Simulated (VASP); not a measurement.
# B9HN9 in VASP: single point with PBEsol

Aim: the single point of B9HN9 with PBEsol.

Program: VASP 6.6.1. These are calculated values, not measurements. Logs are shortened: lines on timing, memory, paths and dates and some standing lists are left out, and cuts for length are marked.

### Step 1. Starting point

The cell holds a slab with vacuum, 19 atoms: a = 7.530 Å, b = 7.530 Å, c = 12.000 Å, α = 90.00°, β = 90.00°, γ = 120.00°.

The cell was built by a generator and needn't be a form met in nature.

### Step 2. Single point, PBEsol, collinear spin, typed start

INCAR

```
ALGO = Fast ; EDIFF = 1E-6
ENCUT = 520 ; GGA = PS
ISIF = 2 ; ISMEAR = -1
ISPIN = 2 ; LASPH = True
LCHARG = True ; LELF = True
LORBIT = 11 ; LREAL = Auto
LVHAR = True ; LWAVE = False
MAGMOM = 0 0 0 0 0 0 0 0 0 0 0 0 0 0 0 0 0 0 1 ; NBANDS = 56
NELM = 150 ; PREC = Accurate
SIGMA = 0.05
```

KPOINTS

```
k-points
0
Gamma
  2 2 1
```

POSCAR

```
B9HN9
1.0
    7.5300000000      0.0000000000      0.0000000000
   -3.7650000000      6.5211710000      0.0000000000
    0.0000000000      0.0000000000     12.0000000000
B N H
9 9 1
Direct
   -0.0003599642     -0.0006426957      0.1007131062
   -0.0008193129      0.3328773339      0.0802670066
   -0.0008153453      0.6653931377      0.0802664947
    0.3336210065     -0.0001612202      0.0802777917
    0.3336205158      0.3328769532      0.0802677469
    0.3329821194      0.6660396502      0.0816154345
    0.6661416811     -0.0001613280      0.0802776636
    0.6663137391      0.3327034861      0.0771027935
    0.6661327901      0.6653932924      0.0802671138
    0.2244702139      0.1117825954      0.0823459514
    0.2217985785      0.4436730751      0.0817377850
    0.2217965771      0.7772216734      0.0817507298
    0.5552694767      0.1106149792      0.0773220545
    0.5552675917      0.4437462928      0.0773087668
    0.5553496566      0.7772219097      0.0817517936
    0.8872362788      0.1117830382      0.0823441528
    0.8884026591      0.4437462785      0.0773082115
    0.8872299966      0.7745356298      0.0823255320
   -0.0003970586     -0.0007098817      0.2147492710
```

Potentials or basis: VASP PAW PBE potentials, release 64 (B, N, H).

Started as:

```console
cat potpaw_PBE.64/B/POTCAR potpaw_PBE.64/N/POTCAR potpaw_PBE.64/H/POTCAR > POTCAR
mpirun -np 1 vasp_std > vasp.out
```

OUTCAR:

```text
EDIFF = 1E-6
   ENCUT = 520
   GGA = PS
   ISIF = 2
   ISMEAR = -1
   ISPIN = 2
   LASPH = True
   LORBIT = 11
   LREAL = Auto
   NELM = 150
   PREC = Accurate

 ion  position               nearest neighbor table
   1  1.000  0.999  0.101-  19 1.37  18 1.48  16 1.48  10 1.48
   2  0.999  0.333  0.080-  16 1.44  17 1.45  11 1.45
   3  0.999  0.665  0.080-  18 1.44  17 1.45  12 1.45
   4  0.334  1.000  0.080-  10 1.44  13 1.45  12 1.45
   5  0.334  0.333  0.080-  10 1.44  14 1.45  11 1.45
   6  0.333  0.666  0.082-  11 1.45  15 1.45  12 1.45
   7  0.666  1.000  0.080-  16 1.44  13 1.45  15 1.45
[... 9 lines left out ...]
  17  0.888  0.444  0.077-   3 1.45   2 1.45   8 1.45
  18  0.887  0.775  0.082-   3 1.44   9 1.44   1 1.48
  19  1.000  0.999  0.215-   1 1.37

  LATTYP: Found a hexagonal cell.
 ALAT       =     7.5300000000
 C/A-ratio  =     1.5936254980

  Lattice vectors:

 A1 = (   7.5300000000,   0.0000000000,   0.0000000000)
 A2 = (  -3.7650000000,   6.5211710000,   0.0000000000)
 A3 = (   0.0000000000,   0.0000000000,  12.0000000000)

Analysis of symmetry for initial positions (statically):
=====================================================================
 Subroutine PRICEL returns:
 Original cell was already a primitive cell.

 Routine SETGRP: Setting up the symmetry group for a
 hexagonal supercell.

 Subroutine GETGRP returns: Found  2 space group operations
 (whereof  1 operations were pure point group operations)
 out of a pool of 24 trial point group operations.

The static configuration has the point symmetry C_1 .
 The point group associated with its full space group is C_1h.

Analysis of symmetry for dynamics (positions and initial velocities):
=====================================================================
 Subroutine PRICEL returns:
 Original cell was already a primitive cell.

 Routine SETGRP: Setting up the symmetry group for a
 hexagonal supercell.

 Subroutine GETGRP returns: Found  2 space group operations
 (whereof  1 operations were pure point group operations)
 out of a pool of 24 trial point group operations.

The dynamic configuration has the point symmetry C_1 .
 The point group associated with its full space group is C_1h.

Analysis of structural, dynamic, and magnetic symmetry:
=====================================================================
 Subroutine PRICEL returns:
 Original cell was already a primitive cell.

 Routine SETGRP: Setting up the symmetry group for a
 hexagonal supercell.

 Subroutine GETGRP returns: Found  2 space group operations
 (whereof  1 operations were pure point group operations)
 out of a pool of 24 trial point group operations.

The overall configuration has the point symmetry C_1 .
 The point group associated with its full space group is C_1h.

 Subroutine INISYM returns: Found  2 space group operations
 (whereof  1 operations are pure point group operations),
 and found     1 'primitive' translations

----------------------------------------------------------------------------------------

                                     Primitive cell

  volume of cell :     589.2530

  direct lattice vectors                    reciprocal lattice vectors
     7.530000000  0.000000000  0.000000000     0.132802125  0.076673346  0.000000000
    -3.765000000  6.521171000  0.000000000     0.000000000  0.153346692  0.000000000
     0.000000000  0.000000000 12.000000000     0.000000000  0.000000000  0.083333333

  length of vectors
     7.530000000  7.529999748 12.000000000     0.153346687  0.153346692  0.083333333

  position of ions in fractional coordinates (direct lattice)
     0.999640036  0.999357304  0.100713106
     0.999180687  0.332877334  0.080267007
     0.999184655  0.665393138  0.080266495
     0.333621007  0.999838780  0.080277792
     0.333620516  0.332876953  0.080267747
     0.332982119  0.666039650  0.081615435
[... 11 lines left out ...]
     0.887229997  0.774535630  0.082325532
     0.999602941  0.999290118  0.214749271

  ion indices of the primitive-cell ions
   primitive index   ion index
                 1           1
                 2           2
                 3           3
                 4           4
                 5           5
                 6           6
[... 11 lines left out ...]
                18          18
                19          19

----------------------------------------------------------------------------------------

 KPOINTS: k-points

Automatic generation of k-mesh.
 Grid dimensions read from file:
 generate k-points for:    2    2    1

 Generating k-lattice:

  Cartesian coordinates                     Fractional coordinates (reciprocal lattice)
     0.066401062  0.038336673  0.000000000     0.500000000 -0.000000000  0.000000000
     0.000000000  0.076673346  0.000000000     0.000000000  0.500000000  0.000000000
     0.000000000  0.000000000  0.083333333     0.000000000  0.000000000  1.000000000

  Length of vectors
     0.076673343  0.076673346  0.083333333

  Shift w.r.t. Gamma in fractional coordinates (k-lattice)
     0.000000000  0.000000000  0.000000000

 Subroutine IBZKPT returns following result:
 ===========================================

 Found      3 irreducible k-points:

 Following reciprocal coordinates:
            Coordinates               Weight
  0.000000  0.000000  0.000000      1.000000
  0.500000  0.000000  0.000000      2.000000
  0.000000  0.500000  0.000000      1.000000
   k-points           NKPTS =      3   k-points in BZ     NKDIM =      3   number of bands    NBANDS=     56
   number of dos      NEDOS =    301   number of ions     NIONS =     19
   total plane-waves  NPLWV = 282240
   dimension x,y,z NGX =    56 NGY =   56 NGZ =   90
   dimension x,y,z NGXF=   112 NGYF=  112 NGZF=  180
   ions per type =               9   9   1
   NGX,Y,Z   is equivalent  to a cutoff of  12.36, 12.36, 12.47 a.u.
   NGXF,Y,Z  is equivalent  to a cutoff of  24.73, 24.73, 24.94 a.u.
 SYSTEM =  unknown system
   PREC   = accura    normal or accurate (medium, high low for compatibility)
   ISTART =      0    job   : 0-new  1-cont  2-samecut
   ICHARG =      2    charge: 1-file 2-atom 10-const
   ISPIN  =      2    spin polarized calculation?
   LNONCOLLINEAR =      F non collinear calculations
   LSORBIT =      F    spin-orbit coupling
   LASPH  =      T    aspherical Exc in radial PAW
   ENCUT  =  520.0 eV  38.22 Ry    6.18 a.u.  14.00 14.00 22.31*2*pi/ulx,y,z
   NELM   =    150;   NELMIN=  2; NELMDL= -5     # of ELM steps
   EDIFF  = 0.1E-05   stopping-criterion for ELM
   LREAL  =      T    real-space projection
   EDIFFG = 0.1E-04   stopping-criterion for IOM
   NSW    =      0    number of steps for IOM
   IBRION =     -1    ionic relax: 0-MD 1-quasi-New 2-CG
   NFREE  =      0    steps in history (QN), initial steepest desc. (CG)
   ISIF   =      2    stress and relaxation
   ISYM   =      2    0-nonsym 1-usesym 2-fastsym
   POTIM  = 0.5000    time-step for ionic-motion
   TEBEG  =    0.0;   TEEND  =   0.0 temperature during run
   PSTRESS=    0.0 pullay stress
   NELECT =      73.0000    total number of electrons
   NUPDOWN=      -1.0000    fix difference up-down
   EMIN   =  10.00;   EMAX   =-10.00  energy-range for DOS
   EFERMI =   0.00;   METHOD = LEGACY
   ISMEAR =    -1;   SIGMA  =   0.05  broadening in eV -4-tet -1-fermi 0-gaus
   EFERMI_NEDOS =   21; number of points for ismear=-14 and -15
   IALGO  =     68    algorithm
   IMIX   =      4    mixing-type and parameters
     AMIX     =   0.40;   BMIX     =  1.00
     AMIX_MAG =   1.60;   BMIX_MAG =  1.00
  volume/ion in A,a.u.               =      31.01       209.29
  Fermi-wavevector in a.u.,A,eV,Ry     =   0.816110  1.542224  9.061956  0.666035
  Thomas-Fermi vector in A             =   1.926319
   LORBIT       =     11    0 simple, 1 ext, 2 COOP (PROOUT), +10 PAW based schemes
   GGA     = PS    functional components
   LHFCALC =     F    Hartree Fock is set to
   AEXX    =    0.0000 exact exchange contribution
   IVDW    =     0    specifies the selected vdW correction
   LEPSILON=     F    determine dielectric tensor
   LRPA    =     F    only Hartree local field effects (RPA)
 spin polarized calculation
 RMM-DIIS sequential band-by-band and
  energy-cutoff  :      520.00
  volume of cell :      589.25
 maximum number of plane-waves:     15874
   NGX = 29   NGY = 29   NGZ = 45

 number of electron      72.9999995 magnetization       0.9994826

 Free energy of the ion-electron system (eV)
  ---------------------------------------------------
  ext. energy  EPLUGINS =         0.00000000
  ---------------------------------------------------
  free energy    TOTEN  =      -165.53888687 eV

  energy without entropy =     -165.53866365  energy(sigma->0) =     -165.53877526

 E-fermi :  -2.7799     XC(G=0):  -3.5665

 val. band max:       -3.1785025136   @ k =   0.0000   0.5000   0.0000
 cond. band min:      -2.4315537460   @ k =   0.0000   0.0000   0.0000
 fundamental gap:      0.7469487676
 Fermi energy:        -2.7798633064

 spin component 1

 k-point     1 :       0.0000    0.0000    0.0000
  band No.  band energies     occupation
      1     -21.2746      1.00000
      2     -19.3500      1.00000
      3     -19.3499      1.00000
      4     -19.3427      1.00000
      5     -19.3145      1.00000
      6     -19.3143      1.00000
[... 40 lines left out ...]
     47       3.3322      0.00000
     48       4.2106      0.00000

 k-point     2 :       0.5000    0.0000    0.0000
  band No.  band energies     occupation
      1     -20.7527      1.00000
      2     -20.7413      1.00000
      3     -19.7649      1.00000
      4     -19.7552      1.00000
      5     -18.2954      1.00000
      6     -18.2706      1.00000
[... 40 lines left out ...]
     47       3.5844      0.00000
     48       3.7292      0.00000

 k-point     3 :       0.0000    0.5000    0.0000
  band No.  band energies     occupation
      1     -20.7527      1.00000
      2     -20.7414      1.00000
      3     -19.7649      1.00000
      4     -19.7551      1.00000
      5     -18.2954      1.00000
      6     -18.2707      1.00000
[... 40 lines left out ...]
     47       3.5844      0.00000
     48       3.7292      0.00000
 Fermi energy:        -2.7798633064

 spin component 2

 k-point     1 :       0.0000    0.0000    0.0000
  band No.  band energies     occupation
      1     -21.2170      1.00000
      2     -19.3095      1.00000
      3     -19.3066      1.00000
      4     -19.3065      1.00000
      5     -19.2333      1.00000
      6     -19.2332      1.00000
[... 40 lines left out ...]
     47       3.4249      0.00000
     48       4.3396      0.00000

 k-point     2 :       0.5000    0.0000    0.0000
  band No.  band energies     occupation
      1     -20.7150      1.00000
      2     -20.6621      1.00000
      3     -19.7052      1.00000
      4     -19.6876      1.00000
      5     -18.2472      1.00000
      6     -18.2274      1.00000
[... 40 lines left out ...]
     47       3.6810      0.00000
     48       3.8676      0.00000

 k-point     3 :       0.0000    0.5000    0.0000
  band No.  band energies     occupation
      1     -20.7150      1.00000
      2     -20.6621      1.00000
      3     -19.7052      1.00000
      4     -19.6875      1.00000
      5     -18.2473      1.00000
      6     -18.2274      1.00000
[... 40 lines left out ...]
     47       3.6810      0.00000
     48       3.8677      0.00000
 [bands above 48 left out]

------------------------ aborting loop because EDIFF is reached ----------------------------------------

  FORCE on cell =-STRESS in cart. coord.  units (eV):
  Direction    XX          YY          ZZ          XY          YZ          ZX
  --------------------------------------------------------------------------------------
  -------------------------------------------------------------------------------------
  Total       -0.3968365     -0.3973669     -0.1682197      0.0000000      0.0005823      0.0000000
  in kB       -1.0789974     -1.0804396     -0.4573889      0.0000000      0.0015831      0.0000000
  external PRESSURE =      -0.8722753 kB  Pullay stress =       0.0000000 kB

 VOLUME and BASIS-vectors are now :
 -----------------------------------------------------------------------------
  energy-cutoff  :      520.00
  volume of cell :      589.25
      direct lattice vectors                 reciprocal lattice vectors
     7.530000000  0.000000000  0.000000000     0.132802125  0.076673346  0.000000000
    -3.765000000  6.521171000  0.000000000     0.000000000  0.153346692  0.000000000
     0.000000000  0.000000000 12.000000000     0.000000000  0.000000000  0.083333333

 POSITION                                       TOTAL-FORCE (eV/Angst)
 -----------------------------------------------------------------------------------
      3.76471      6.51698      1.20856        -0.000000      0.002315     -0.002536
      6.27055      2.17075      0.96320         0.009794      0.011484     -0.002402
      5.01866      4.33914      0.96320         0.013043      0.002618     -0.002940
     -1.25223      6.52012      0.96333         0.005153     -0.014422     -0.002579
      1.25888      2.17075      0.96321        -0.009794      0.011484     -0.002402
     -0.00028      4.34336      0.97939        -0.000000     -0.000262      0.000772
[... 11 lines left out ...]
      3.76472      5.05088      0.98791        -0.000000     -0.009655     -0.000156
      3.76468      6.51654      2.57699        -0.000000      0.000351      0.009597
 -----------------------------------------------------------------------------------
    total drift:                               -0.164199     -0.000654     -0.003286

  FREE ENERGIE OF THE ION-ELECTRON SYSTEM (eV)
  ---------------------------------------------------
  free  energy   TOTEN  =      -165.5388868717 eV

  energy  without entropy=     -165.5386636506  energy(sigma->0) =     -165.53877526

 total charge

# of ion       s       p       d       tot
------------------------------------------
    1        0.710   1.439   0.000   2.149
    2        0.741   1.428   0.000   2.169
    3        0.741   1.428   0.000   2.169
    4        0.741   1.428   0.000   2.169
    5        0.741   1.428   0.000   2.169
    6        0.739   1.418   0.000   2.156
[... 11 lines left out ...]
   18        1.224   2.756   0.000   3.980
   19        0.485   0.012   0.000   0.497
--------------------------------------------------
tot         18.105  37.806   0.000  55.911

 magnetization (x)

# of ion       s       p       d       tot
------------------------------------------
    1       -0.005   0.009   0.000   0.004
    2       -0.001  -0.001   0.000  -0.002
    3       -0.001  -0.001   0.000  -0.002
    4       -0.001  -0.001   0.000  -0.002
    5       -0.001  -0.001   0.000  -0.002
    6       -0.000   0.000   0.000  -0.000
[... 11 lines left out ...]
   18        0.005   0.095   0.000   0.100
   19        0.216  -0.000   0.000   0.216
--------------------------------------------------
tot          0.225   0.371   0.000   0.596
```

Run time: 3.8 min. Hardware: 1 thread of Intel Xeon 6975P-C (Granite Rapids), shared host; peak memory 0.85 GiB.

Results:

| Quantity | Value |
| --- | --- |
| Free energy | -165.5389 eV |
| Largest force | 0.016 eV/Å |
| Band gap on the k mesh | 0.75 eV, indirect (least direct gap 0.92 eV) |
| Net moment | 1.00 μB per cell |
| Site moments | B +0.00, -0.00; N +0.10, +0.02, +0.01; H +0.22 μB |
| Valence electrons inside the program's atomic spheres | B 2.15, 2.17, 2.16; N 3.98, 3.99, 4.00; H 0.50 |

Forces in eV/Å, atoms in the order of the input:
```
B    0.000  0.002 -0.003
B    0.010  0.011 -0.002
B    0.013  0.003 -0.003
B    0.005 -0.014 -0.003
B   -0.010  0.011 -0.002
B    0.000  0.000  0.001
B   -0.005 -0.014 -0.003
B    0.000 -0.001  0.000
B   -0.013  0.003 -0.003
N    0.009  0.004 -0.001
N    0.000 -0.005  0.002
N   -0.003  0.002  0.001
N    0.000  0.002  0.002
N    0.001 -0.001  0.003
N    0.003  0.002  0.001
N   -0.009  0.004 -0.001
N   -0.001 -0.001  0.003
N    0.000 -0.010  0.000
H    0.000  0.000  0.010
```

Caveat: the k mesh is coarse (spacing up to 0.48 Å⁻¹), so the values aren't converged; the PAW data sets were made with another functional, which shifts forces and pressure a little.
